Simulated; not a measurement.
All numbers below come from DFT PBE, scalar-relativistic, plane waves, PAW. All cells share a 420 eV cutoff and Γ-centred k meshes spaced at most about 0.3 Å⁻¹ (about 0.25 or finer for metals, 2π included). No spin polarisation.

These are static total energies at zero pressure.

Task: Which of these relaxed structures of ScSi4O is the lowest in energy?
A.

Space group P-43m (No. 215). a = 5.039 Å, b = 5.039 Å, c = 5.039 Å, α = 90.00°, β = 90.00°, γ = 90.00°
```json
{"atom": "Sc", "site": "1a", "symmetry": "-43m", "x": "0.0000", "y": "0.0000", "z": "0.0000"}
{"atom": "Si", "site": "4e", "symmetry": ".3m", "x": "0.2847", "y": "0.2847", "z": "0.2847"}
{"atom": "O", "site": "1b", "symmetry": "-43m", "x": "0.5000", "y": "0.5000", "z": "0.5000"}
```

B.

Space group Cmmm (No. 65). a = 5.064 Å, b = 10.644 Å, c = 3.403 Å, α = 90.00°, β = 90.00°, γ = 90.00°
```csv
atom,site,symmetry,x,y,z
Sc,2a,mmm,0.0000,0.0000,0.0000
Si,4i,m2m,0.0000,0.3786,0.0000
Si,4f,..2/m,0.7500,0.2500,0.5000
O,2c,mmm,0.5000,0.0000,0.5000
```

C.

Space group F-43m (No. 216). a = 7.015 Å, b = 7.015 Å, c = 7.015 Å, α = 90.00°, β = 90.00°, γ = 90.00°
```json
{"atom": "Sc", "site": "4d", "symmetry": "-43m", "x": "0.2500", "y": "0.2500", "z": "0.7500"}
{"atom": "Si", "site": "16e", "symmetry": ".3m", "x": "0.8737", "y": "0.3737", "z": "0.8737"}
{"atom": "O", "site": "4a", "symmetry": "-43m", "x": "0.0000", "y": "0.0000", "z": "0.0000"}
```

D.

Space group P4/mmm (No. 123). a = 4.976 Å, b = 4.976 Å, c = 4.694 Å, α = 90.00°, β = 90.00°, γ = 90.00°
```
atom  site  symmetry       x       y       z
  Sc    1b     4/mmm  0.0000  0.0000  0.5000
  Si    2e      mmm. 0.0000  0.5000  0.5000
  Si    2f      mmm. 0.0000  0.5000  0.0000
   O    1d     4/mmm  0.5000  0.5000  0.5000
```

Result: C. The next of these, B, lies 65 meV/atom higher. C holds Si–Si bonds in all directions (shortest 2.45 Å); B holds Si–Si bonds in all directions (shortest 2.52 Å); D holds Si–Si chains (shortest 2.35 Å) (bonds between like non-metal atoms; other contacts aren't counted). All come from invented guesses. The lowest form computed isn't among them: it has space group P6/mmm (No. 191), 15.6 Å³/atom and lies 15 meV/atom below the best shown.

A magnetic state wasn't ruled out in cells without spin, among them F-43m, Cmmm, P4/mmm, P-43m. Cells relaxed within their symmetry can be saddle points. Some structure types and database cells were kept out of the candidates from the start, so a known form may be missing.
